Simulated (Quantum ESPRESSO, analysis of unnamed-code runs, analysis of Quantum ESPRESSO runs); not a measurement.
# Li on a Zn site in ZnO: charge-transition level against experiment (Quantum ESPRESSO), part 3 of 4

Aim: the charge-transition level of the Li on a Zn site in ZnO, to be set beside the measurement. Set-up: PBEsol, GBRV 1.5 PBEsol, 32-site cell, PBEsol lattice, k: the single point 1/4 1/4 1/4 then 2x2x2 shifted, started with the impurity moved along one bond, dielectric constants 3.7 and 8.5 (handbook). The model is a cell of 32 host atoms with 1 Zn taken out and 1 Li put in. The level is the Fermi energy at which two charge states have equal formation energy, after a correction for the images of the charge. A local or semilocal functional is the cheapest first rung.

Quantum ESPRESSO 7.5; PBEsol, GBRV 1.5 PBEsol, 32-site cell, PBEsol lattice, k: the single point 1/4 1/4 1/4 then 2x2x2 shifted, started with the impurity moved along one bond, dielectric constants 3.7 and 8.5 (handbook).

So far: Set-up; Relaxation, charge 0; Single point, charge 0.

### Step 4. Relaxation, charge −1

Level of this step: Quantum ESPRESSO plane-wave DFT, PBEsol, GBRV 1.5 PBEsol potentials; relaxation of all atoms of a defect supercell (Quantum ESPRESSO).

pw.in reads:

```
&CONTROL
  calculation = 'relax'
  prefix = 'pwscf'
  outdir = './tmp'
  pseudo_dir = './pseudo'
  tprnfor = .true.
  disk_io = 'low'
  nstep = 70
  forc_conv_thr = 0.00078
  etot_conv_thr = 0.0001
/
&SYSTEM
  ibrav = 0
  nat = 32
  ntyp = 3
  ecutwfc = 45
  ecutrho = 360
  nbnd = 204
  occupations = 'smearing'
  smearing = 'fd'
  degauss = 0.00073499
  tot_charge = -1
  nosym = .true.
/
&ELECTRONS
  conv_thr = 3d-08
  electron_maxstep = 100
  mixing_beta = 0.5
/
&IONS
  ion_dynamics = 'bfgs'
/
ATOMIC_SPECIES
Zn    65.3800 zn_pbesol_v1.uspp.F.UPF
O     15.9990 o_pbesol_v1.2.uspp.F.UPF
Li     6.9400 li_pbesol_v1.4.uspp.F.UPF
CELL_PARAMETERS angstrom
   6.4656034089    0.0000000000    0.0000000000
  -3.2328017045    5.5993768577    0.0000000000
   0.0000000000    0.0000000000   10.4195469435
ATOMIC_POSITIONS crystal
Zn     0.1654909571    0.3332695224    0.2480530066
Zn     0.3324706068    0.1658279842   -0.0020093068
[... 1 atom line left out ...]
O      0.1669311757    0.3305966483    0.4389654411
Zn     0.1691153478    0.3367062063    0.7502547799
[... 3 atom lines left out ...]
Zn     0.1636208067    0.8325191893    0.2507370715
[... 2 atom lines left out ...]
O      0.1686158019    0.8333082537    0.4411529561
Zn     0.1666354319    0.8302442879    0.7496195846
Li     0.3357123003    0.6655869947    0.4761021678
O      0.3358146515    0.6700470103    0.7084848680
[... 6 atom lines left out ...]
Zn     0.8304989462    0.1648462366    0.4986951871
[... 2 atom lines left out ...]
Zn     0.6652159870    0.8350017777    0.2489032637
[... 2 atom lines left out ...]
O      0.6682622524    0.8319041577    0.4406884576
Zn     0.6668864131    0.8349390011    0.7515120796
[... 2 atom lines left out ...]
O      0.6695394389    0.8330833274    0.9392150616
K_POINTS crystal
1
0.25 0.25 0.25 1.0
```

Launch:

```console
$ OMP_NUM_THREADS=1 mpirun -n 4 pw.x -in pw.in > pw.out
```

Output:

```text
[banner, memory and clock lines left out]
          URL

     one sub-group per band group will be used

     bravais-lattice index     =            0
     lattice parameter (alat)  =      12.2182  a.u.
     unit-cell volume          =    2545.6236 (a.u.)^3
     number of atoms/cell      =           32
     number of atomic types    =            3
     number of electrons       =       400.00
     number of Kohn-Sham states=          204
     kinetic-energy cutoff     =      45.0000  Ry
     charge density cutoff     =     360.0000  Ry
     scf convergence threshold =      3.0E-08
     mixing beta               =       0.5000
     number of iterations used =            8  plain     mixing
     energy convergence thresh.=      1.0E-04
     force convergence thresh. =      7.8E-04
     Exchange-correlation= SLA  PW   PSX  PSC
                           (   1   4  10   8   0   0   0)
     nstep                     =           70

     celldm(1)=  12.218220  celldm(2)=   0.000000  celldm(3)=   0.000000
     celldm(4)=   0.000000  celldm(5)=   0.000000  celldm(6)=   0.000000

     crystal axes: (cart. coord. in units of alat)
               a(1) = (   1.000000   0.000000   0.000000 )
               a(2) = (  -0.500000   0.866025   0.000000 )
               a(3) = (   0.000000   0.000000   1.611535 )

     reciprocal axes: (cart. coord. in units 2 pi/alat)
               b(1) = (  1.000000  0.577350 -0.000000 )
               b(2) = (  0.000000  1.154701  0.000000 )
               b(3) = (  0.000000 -0.000000  0.620526 )

     PseudoPot. # 1 for Zn read from file:
     zn_pbesol_v1.uspp.F.UPF
     Pseudo is Ultrasoft, Zval = 20.0
     Generated by new atomic code, or converted to UPF format
     Using radial grid of  943 points,  6 beta functions with:
                l(1) =   0
                l(2) =   0
                l(3) =   1
                l(4) =   1
                l(5) =   2
                l(6) =   2
     Q(r) pseudized with  8 coefficients,  rinner =    1.100   1.100   1.100
                                                       1.100   1.100

     PseudoPot. # 2 for O  read from file:
     o_pbesol_v1.2.uspp.F.UPF
     Pseudo is Ultrasoft + core correction, Zval =  6.0
     Generated by new atomic code, or converted to UPF format
     Using radial grid of  737 points,  5 beta functions with:
                l(1) =   0
                l(2) =   0
                l(3) =   1
                l(4) =   1
                l(5) =   2
     Q(r) pseudized with  8 coefficients,  rinner =    0.900   0.900   0.900
                                                       0.900   0.900

     PseudoPot. # 3 for Li read from file:
     li_pbesol_v1.4.uspp.F.UPF
     Pseudo is Ultrasoft, Zval =  3.0
     Generated by new atomic code, or converted to UPF format
     Using radial grid of  751 points,  5 beta functions with:
                l(1) =   0
                l(2) =   0
                l(3) =   0
                l(4) =   1
                l(5) =   1
     Q(r) pseudized with 10 coefficients,  rinner =    1.150   1.150   1.150

     atomic species   valence    mass     pseudopotential
     Zn               20.00    65.38000     Zn( 1.00)
     O                 6.00    15.99900     O ( 1.00)
     Li                3.00     6.94000     Li( 1.00)

     No symmetry found

   Cartesian axes

     site n.     atom                  positions (alat units)
         1        Zn     tau(   1) = (  -0.0011438   0.2886199   0.3997461  )
         2        Zn     tau(   2) = (   0.2495566   0.1436112  -0.0032381  )
         3        O      tau(   3) = (   0.2502167   0.1452260   0.3086131  )
         4        O      tau(   4) = (   0.0016329   0.2863051   0.7074082  )
         5        Zn     tau(   5) = (   0.0007622   0.2915961   1.2090619  )
         6        Zn     tau(   6) = (   0.2481558   0.1439733   0.8030468  )
         7        O      tau(   7) = (   0.2471396   0.1446612   1.1102934  )
         8        O      tau(   8) = (   0.0008430   0.2915110   1.5134061  )
         9        Zn     tau(   9) = (  -0.2526388   0.7209828   0.4040716  )
        10        Zn     tau(  10) = (   0.0004542   0.5778266  -0.0032866  )
        11        O      tau(  11) = (   0.0009615   0.5770533   0.3027331  )
        12        O      tau(  12) = (  -0.2480383   0.7216661   0.7109335  )
        13        Zn     tau(  13) = (  -0.2484867   0.7190127   1.2080383  )
        14        Li     tau(  14) = (   0.0029188   0.5764153   0.7672554  )
        15        O      tau(  15) = (   0.0007911   0.5802777   1.1417482  )
        16        O      tau(  16) = (  -0.2491277   0.7187564   1.5138469  )
        17        Zn     tau(  17) = (   0.5010640   0.2911380   0.4041594  )
        18        Zn     tau(  18) = (   0.7525508   0.1452652  -0.0017478  )
        19        O      tau(  19) = (   0.7503445   0.1440942   0.3087225  )
        20        O      tau(  20) = (   0.4999530   0.2861942   0.7103888  )
        21        Zn     tau(  21) = (   0.5021068   0.2900730   1.2066051  )
        22        Zn     tau(  22) = (   0.7480758   0.1427610   0.8036648  )
        23        O      tau(  23) = (   0.7519946   0.1445200   1.1090684  )
        24        O      tau(  24) = (   0.5016447   0.2908361   1.5157905  )
        25        Zn     tau(  25) = (   0.2477151   0.7231328   0.4011164  )
        26        Zn     tau(  26) = (   0.4979737   0.5754577  -0.0016354  )
        27        O      tau(  27) = (   0.4977007   0.5792876   0.3049312  )
        28        O      tau(  28) = (   0.2523102   0.7204501   0.7101849  )
        29        Zn     tau(  29) = (   0.2494169   0.7230784   1.2110881  )
        30        Zn     tau(  30) = (   0.4984301   0.5792554   0.8036395  )
        31        O      tau(  31) = (   0.4971508   0.5762011   1.1117857  )
        32        O      tau(  32) = (   0.2529978   0.7214713   1.5135781  )

     number of k points=     1  Fermi-Dirac smearing, width (Ry)=  0.0007
                       cart. coord. in units 2pi/alat
        k(    1) = (   0.2500000   0.4330127   0.1551316), wk =   2.0000000

     Dense  grid:   293501 G-vectors     FFT dimensions: (  75,  75, 120)

     Smooth grid:   103711 G-vectors     FFT dimensions: (  54,  54,  90)

     Check: negative core charge=   -0.000002

     Initial potential from superposition of free atoms

     starting charge     398.5472, renormalised to     400.0000
     Starting wfcs are  264 randomized atomic wfcs

     Self-consistent Calculation

     iteration #  1     ecut=    45.00 Ry     beta= 0.50
     Davidson diagonalization with overlap
[...]
atom    4 type  2   force =     0.00005399   -0.00019188   -0.00045398
     atom    5 type  1   force =    -0.00004625    0.00026627    0.00003209
     atom    6 type  1   force =     0.00012405    0.00021058   -0.00018327
     atom    7 type  2   force =    -0.00003983    0.00001353    0.00008191
     atom    8 type  2   force =     0.00012762   -0.00014859    0.00002751
     atom    9 type  1   force =    -0.00000953   -0.00010828    0.00024222
     atom   10 type  1   force =    -0.00003202    0.00006103    0.00036649
     atom   11 type  2   force =    -0.00006190    0.00004068   -0.00065117
     atom   12 type  2   force =     0.00012845   -0.00008023   -0.00040164
     atom   13 type  1   force =    -0.00003221    0.00013533    0.00013107
     atom   14 type  3   force =    -0.00026220    0.00002470    0.00006553
     atom   15 type  2   force =    -0.00018187   -0.00010290   -0.00016559
     atom   16 type  2   force =     0.00000594    0.00004416    0.00021778
[...]
Total force =     0.002412     Total SCF correction =     0.000045
     Energy error            =      1.2E-05 Ry
     Gradient error          =      9.8E-04 Ry/Bohr

     number of scf cycles    =  18
     number of bfgs steps    =  17

     energy             old  =   -7449.2078153494 Ry
     energy             new  =   -7449.2078276551 Ry

     CASE: energy            _new < energy            _old

     new trust radius        =       0.0042130575 bohr
     new conv_thr            =       0.0000000003 Ry

ATOMIC_POSITIONS (crystal)
Zn               0.1669997002        0.3382709561        0.2554874901
Zn               0.3345180021        0.1647984149       -0.0008364512
O                0.3321407044        0.1676256057        0.1890394061
O                0.1711461723        0.3358808395        0.4411246767
Zn               0.1681230905        0.3398451604        0.7446834421
Zn               0.3306373719        0.1632322906        0.4965656211
O                0.3330177629        0.1677891137        0.6901759867
O                0.1679327949        0.3320319374        0.9384774121
Zn               0.1659070645        0.8343018002        0.2550667955
Zn               0.3354818736        0.6653589882       -0.0024787306
O                0.3323522861        0.6681962431        0.1871683203
O                0.1680565421        0.8317556710        0.4411092298
Zn               0.1674144776        0.8328842074        0.7449971140
Li               0.3326914375        0.6677086013        0.5021060808
O                0.3325819180        0.6682155231        0.6911763449
O                0.1675115841        0.8329659743        0.9385903926
[...]
NEW-OLD atomic charge density approx. for the potential

     Check: negative core charge=   -0.000002

     Self-consistent Calculation

     iteration #  1     ecut=    45.00 Ry     beta= 0.50
     Davidson diagonalization with overlap
     ethr =  1.00E-06,  avg # of iterations =  3.0

     Threshold (ethr) on eigenvalues was too large:
     Diagonalizing with lowered threshold

     Davidson diagonalization with overlap
     ethr =  6.68E-10,  avg # of iterations =  5.0

     total energy              =   -7449.20783586 Ry
     estimated scf accuracy    <       0.00000433 Ry

     iteration #  2     ecut=    45.00 Ry     beta= 0.50
     Davidson diagonalization with overlap
     ethr =  1.08E-09,  avg # of iterations =  2.0

     total energy              =   -7449.20783631 Ry
     estimated scf accuracy    <       0.00000084 Ry

     iteration #  3     ecut=    45.00 Ry     beta= 0.50
     Davidson diagonalization with overlap
     ethr =  2.09E-10,  avg # of iterations =  3.0

     total energy              =   -7449.20783648 Ry
     estimated scf accuracy    <       0.00000026 Ry

     iteration #  4     ecut=    45.00 Ry     beta= 0.50
     Davidson diagonalization with overlap
     ethr =  6.57E-11,  avg # of iterations =  3.0

     total energy              =   -7449.20783652 Ry
     estimated scf accuracy    <       0.00000002 Ry

     iteration #  5     ecut=    45.00 Ry     beta= 0.50
     Davidson diagonalization with overlap
     ethr =  3.75E-12,  avg # of iterations =  3.0

     total energy              =   -7449.20783652 Ry
     estimated scf accuracy    <          4.3E-09 Ry

     iteration #  6     ecut=    45.00 Ry     beta= 0.50
     Davidson diagonalization with overlap
     ethr =  1.08E-12,  avg # of iterations =  3.0

     total energy              =   -7449.20783652 Ry
     estimated scf accuracy    <          4.5E-10 Ry

     iteration #  7     ecut=    45.00 Ry     beta= 0.50
     Davidson diagonalization with overlap
     ethr =  1.12E-13,  avg # of iterations =  3.0

     End of self-consistent calculation

          k = 0.2500 0.4330 0.1551 ( 12983 PWs)   bands (ev):

  -115.0108-115.0088-115.0074-114.9715-114.9682-114.9378-114.8381-114.8308
  -114.8286-114.7992-114.7991-114.7982-114.6369-114.6015-114.6000 -69.3723
[...]
3.8341   3.8430   3.8634   3.8739   3.8964   3.9091   3.9488   3.9618
     3.9910   4.0144   4.0544   4.0709   4.1028   4.1138   4.1507   4.1926
     4.4379   4.4631   4.4805   4.5481   4.5567   4.6177   4.7322   4.9111
     5.0494   5.1826   5.2603   5.2907   5.3633   5.4144   5.4807   5.6517
     5.8266   5.9636   6.0168   6.1125   6.1451   6.1850   6.1989   6.3170
     6.3733   6.4093   6.5090   6.5848   6.6191   6.6722   6.7300   6.8581
     6.9332   7.0319   7.0502   7.1110   7.1776   7.2531   7.2969   7.3526
     7.4457   7.4961   7.5105   7.5704   7.5969   7.6527   7.8732   7.9603
    11.3152  12.2372  12.6378  12.7374

     the Fermi energy is     8.8390 ev

!    total energy              =   -7449.20783652 Ry
     estimated scf accuracy    <          2.9E-11 Ry
     smearing contrib. (-TS)   =       0.00000000 Ry
     internal energy E=F+TS    =   -7449.20783652 Ry

     The total energy is F=E-TS. E is the sum of the following terms:
     one-electron contribution =   -6209.97617324 Ry
     hartree contribution      =    3263.91707792 Ry
     xc contribution           =    -746.84799573 Ry
     ewald contribution        =   -3756.30074547 Ry

     convergence has been achieved in   7 iterations

     Forces acting on atoms (cartesian axes, Ry/au):

[...]
atom   25 type  1   force =    -0.00023365   -0.00021325    0.00029555
     atom   26 type  1   force =     0.00008658    0.00044764    0.00041909
     atom   27 type  2   force =    -0.00007685   -0.00006156    0.00002741
     atom   28 type  2   force =     0.00026889    0.00014475   -0.00046257
     atom   29 type  1   force =    -0.00029035   -0.00002539    0.00017585
     atom   30 type  1   force =     0.00021599    0.00005958   -0.00010670
     atom   31 type  2   force =     0.00000049    0.00028945   -0.00006695
     atom   32 type  2   force =     0.00001464   -0.00001244   -0.00000639

     Total force =     0.001920     Total SCF correction =     0.000042
     Energy error            =      8.9E-06 Ry
     Gradient error          =      4.9E-04 Ry/Bohr

     bfgs converged in  19 scf cycles and  18 bfgs steps
     (criteria: energy <  1.0E-04 Ry, force <  7.8E-04 Ry/Bohr)

     End of BFGS Geometry Optimization

     Final energy             =   -7449.2078365221 Ry

     File ./tmp/pwscf.bfgs deleted, as requested
Begin final coordinates

ATOMIC_POSITIONS (crystal)
[...]
Zn               0.6622931752        0.8336271712        0.2554078655
Zn               0.8355761932        0.6659325742       -0.0008750915
O                0.8325718085        0.6680120952        0.1890267667
O                0.6640748237        0.8288624844        0.4410846613
Zn               0.6609284798        0.8327069424        0.7447135135
Zn               0.8362962262        0.6689483794        0.4965166435
O                0.8326326278        0.6674208601        0.6901691524
O                0.6689917174        0.8332148725        0.9384895477
End final coordinates
```

Step by step:

```csv
step,energy less that of the first step (eV)
0,0.0000
1,-0.1502
2,-0.2316
3,-0.2670
4,-0.2939
5,-0.3216
6,-0.3555
7,-0.3764
8,-0.3856
9,-0.3920
10,-0.3938
11,-0.3950
12,-0.3962
13,-0.3968
14,-0.3974
15,-0.3977
16,-0.3979
17,-0.3981
18,-0.3982
```

The atoms that moved most (Å):

```csv
atom,dx,dy,dz,length
Li14,-0.026,0.012,0.271,0.272
O15,-0.015,-0.010,-0.180,0.181
Zn1,-0.006,0.028,0.077,0.083
Zn29,-0.031,-0.012,-0.071,0.078
Zn25,-0.014,-0.008,0.068,0.070
Zn22,0.060,-0.018,-0.023,0.067
Zn5,-0.017,0.018,-0.058,0.063
Zn13,-0.003,0.015,-0.048,0.051
```

Final coordinates:

```
CELL_PARAMETERS angstrom
6.46560 0.00000 0.00000
-3.23280 5.59938 0.00000
0.00000 0.00000 10.41955
ATOMIC_POSITIONS crystal
Zn 0.16700 0.33827 0.25549
Zn 0.33452 0.16480 0.99916
O 0.33214 0.16763 0.18904
O 0.17115 0.33588 0.44112
Zn 0.16812 0.33985 0.74468
Zn 0.33064 0.16323 0.49657
O 0.33302 0.16779 0.69018
O 0.16793 0.33203 0.93848
Zn 0.16591 0.83430 0.25507
Zn 0.33548 0.66536 0.99752
O 0.33235 0.66820 0.18717
O 0.16806 0.83176 0.44111
Zn 0.16741 0.83288 0.74500
Li 0.33269 0.66771 0.50211
O 0.33258 0.66822 0.69118
O 0.16751 0.83297 0.93859
Zn 0.66520 0.33482 0.25105
Zn 0.83625 0.16502 0.99932
O 0.83317 0.16751 0.18925
O 0.66820 0.33149 0.44066
Zn 0.66572 0.33477 0.74692
Zn 0.83821 0.16164 0.49648
O 0.83325 0.16761 0.69010
O 0.66804 0.33252 0.93909
Zn 0.66229 0.83363 0.25541
Zn 0.83558 0.66593 0.99912
O 0.83257 0.66801 0.18903
O 0.66407 0.82886 0.44108
Zn 0.66093 0.83271 0.74471
Zn 0.83630 0.66895 0.49652
O 0.83263 0.66742 0.69017
O 0.66899 0.83321 0.93849
```

Neighbours of Li14 at the end:

```csv
atom,distance (Å)
O12,1.947
O28,1.962
O4,1.964
O15,1.970
Zn5,3.124
Zn29,3.125
Zn13,3.135
Zn1,3.163
Zn25,3.164
Zn9,3.180
Zn6,3.211
Zn30,3.214
```

First to last step the energy falls by 0.398 eV; the largest move, 0.27 Å, is that of Li14.

(Continued in part 4 of 4.)

[Logs are printed without paths, hosts, clocks, repeated set-up lines and the standing remarks that a program may print on its own settings, such as how far it seeks lower states.]

[Hosts, paths, dates, database ids (printed as entryN), source tags and the programs' standing remarks are cut or masked in the printed files.]

[For some hosts the program warned that the k-mesh of the response run may be too coarse for force constants and the static dielectric constant; such warnings are not shown here.]
